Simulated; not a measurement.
# Pressure against volume in ScGa₅

It was reached by relaxing an invented guess, and it needn't be the stable form of this composition.

Computed with DFT PBE, scalar-relativistic, plane waves, PAW. Cutoff 420 eV, Γ-centred 8×8×6 mesh (6-atom cell), Gaussian smearing of 0.10 eV, no spin polarisation.

```yaml
crystal:
  lattice:
    - [4.06944, 0.00000, 0.00000]
    - [0.00000, 4.06944, 0.00000]
    - [0.00000, 0.00000, 6.78126]
  atoms:
    - { symbol: Sc, position: [0.00000, 0.00000, 0.00000] }
    - { symbol: Ga, position: [0.50000, 0.00000, 0.68935] }
    - { symbol: Ga, position: [0.50000, 0.00000, 0.31065] }
    - { symbol: Ga, position: [0.00000, 0.50000, 0.68935] }
    - { symbol: Ga, position: [0.00000, 0.50000, 0.31065] }
    - { symbol: Ga, position: [0.50000, 0.50000, 0.00000] }
```

The cell was set to several volumes, with shape and atoms relaxed at each where symmetry leaves them free. Pressure is positive in compression, and energies count from the lowest row. No row has a gap on its mesh.

| row | V (Å³/atom) | P (GPa) | ΔE (meV/atom) |
| --- | --- | --- | --- |
| 1 | 16.471 | 10.78 | 67.2 |
| 2 | 17.032 | 7.37 | 35.7 |
| 3 | 17.594 | ? | ? |
| 4 | 18.155 | 2.06 | 3.6 |
| 5 | 18.717 | 0.00 | 0.0 |
| 6 | 19.278 | -1.75 | 3.1 |
| 7 | 19.840 | -3.17 | 11.8 |
| 8 | 20.588 | -4.76 | 30.4 |

Question: Find B = −V·ΔP/ΔV from rows 4 and 6 and from rows 1 and 2, and from the two its slope B′ and its value B0 at zero pressure.

Answer: Rows 4 and 6 give −(18.155 + 19.278)/2 × (-1.75 − (2.06))/(19.278 − 18.155) = 63.5 GPa at a mean pressure of 0.16 GPa. Rows 1 and 2 give −(16.471 + 17.032)/2 × (7.37 − (10.78))/(17.032 − 16.471) = 101.8 GPa at a mean pressure of 9.07 GPa. So B′ = (101.8 − 63.5)/(9.07 − (0.16)) = 4.30 and B0 = 63.5 − 4.30 × (0.16) = 62.8 GPa. A third-order Birch–Murnaghan fit to all the energies gives B0 = 62.6 GPa and B′ = 4.6.

Question: Estimate the pressure and energy of row 3.

Answer: From row 5, V0 = 18.717 × (1 + (0.00)/62.8) = 18.717 Å³/atom. Murnaghan's form P = (B0/B′)·[(V0/V)^B′ − 1] gives (62.8/4.30) × [(18.717/17.594)^4.30 − 1] = 4.45 GPa; the computed pressure is 4.49 GPa, so the estimate is off by -0.04 GPa. The work of compression from row 4, with the mean of the two pressures, gives ΔE = 3.6 + (4.45 + 2.06)/2 × (18.155 − 17.594)/160.2 × 1000 = 15.0 meV/atom (1 eV/Å³ = 160.2 GPa); the computed value is 15.0 meV/atom.

All volumes keep the k mesh of the relaxed cell. A structure relaxed within its symmetry needn't be a true minimum.

Wall time of the runs with 6 atoms in the input, where recorded: PBE fixed-volume relaxation (7 runs), 29 to 54 s each; PBE cell relaxation (2 runs), 25 s to 1.8 min each. They ran on one thread of Arm Neoverse V2. Launch command: `dft run input.yaml --threads 1 --pin off --max-ram 2560MiB --backend cpu --events-out ev --progress --plain --runs-dir out`. The times give a sense of scale, and aren't a controlled comparison. The hosts were shared, so the times are rough. The program was a development build.
